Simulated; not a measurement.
Two free-standing sheets computed with a PAW code: CaF2 (1T monolayer, relaxed with r2SCAN, a = 3.580 Å); WGe2P4 (MoSi2N4-type monolayer, relaxed with r2SCAN, a = 3.530 Å). These are one-electron levels of isolated sheets against the vacuum level; interface dipoles and quasiparticle corrections are left out. All cells are spin-unpolarised, without nuclear motion, and some may be hypothetical.

```json
{"level": "r2SCAN", "CaF2 valence top (eV)": "-9.26", "CaF2 conduction bottom (eV)": "-1.19", "WGe2P4 valence top (eV)": "-5.46", "WGe2P4 conduction bottom (eV)": "-4.94"}
{"level": "HSE06", "CaF2 valence top (eV)": "-10.35", "CaF2 conduction bottom (eV)": "-1.26", "WGe2P4 valence top (eV)": "-5.59", "WGe2P4 conduction bottom (eV)": "-4.86"}
{"level": "PBE0", "CaF2 valence top (eV)": "-10.77", "CaF2 conduction bottom (eV)": "-0.94", "WGe2P4 valence top (eV)": "-5.88", "WGe2P4 conduction bottom (eV)": "-4.59"}
```

(1) Work out the band offsets of the pair with HSE06.

(2) Which type of alignment is that, and where do carriers collect?

(3) What is the lattice mismatch?

(4) Do the edges of CaF2 straddle the water redox levels at pH 0, −4.44 and −5.67 eV?

Results:

(1) Valence offset: -5.59 − (-10.35) = 4.76 eV, with WGe2P4 on top. Conduction offset: |-1.26 − (-4.86)| = 3.60 eV, with WGe2P4 lower.

(2) Type I: both edges of WGe2P4 lie inside the gap of CaF2, so electrons and holes collect in WGe2P4. All levels in the table give this type.

(3) (3.530 − 3.580)/3.580 = -1.4 %, small enough for a commensurate stack with little strain.

(4) The conduction bottom, -1.26 eV, lies 3.18 eV above H⁺/H₂, and the valence top, -10.35 eV, 4.68 eV below O₂/H₂O: yes, before overpotentials and solvation.

No spin-orbit coupling is included; it can move band edges with weight on the heavy atoms by tenths of an eV.

Where an edge lies off the special points, it is a point of the mesh or the k point where a search put PBE's edge or least direct gap, reused for the other functionals, whose own edges may lie a little apart.

The meshes of the hybrids are coarse, so their gaps aren't converged to the digits shown.

For some runs the program warns that the potential is rough where the density is thin, which bears on empty states near the vacuum.

Run times: 12 timed runs behind this (inputs of 3 to 7 atoms) took 4.2 s to 11 min of wall time each (median 57 s), on 2 to 4 threads of AMD EPYC 7R13 (Zen 3) or AMD EPYC 7R43 (Zen 3), plus one NVIDIA H100 GPU for 4 of the runs. Among them: PBE band structure (2 runs), 4.2 to 14 s each on 2 to 4 threads; r2SCAN relaxation (2 runs), 35 to 67 s each on 2 to 4 threads, plus one NVIDIA H100 GPU for one of the runs; PBE relaxation (2 runs), 56 to 73 s each on 2 to 4 threads, plus one NVIDIA H100 GPU for one of the runs; PBE0 single point (2 runs), 59 s to 11 min each on 2 to 4 threads, plus one NVIDIA H100 GPU for one of the runs. Each time covers all that its run computed. The hosts were shared with other jobs. The program was a development build.
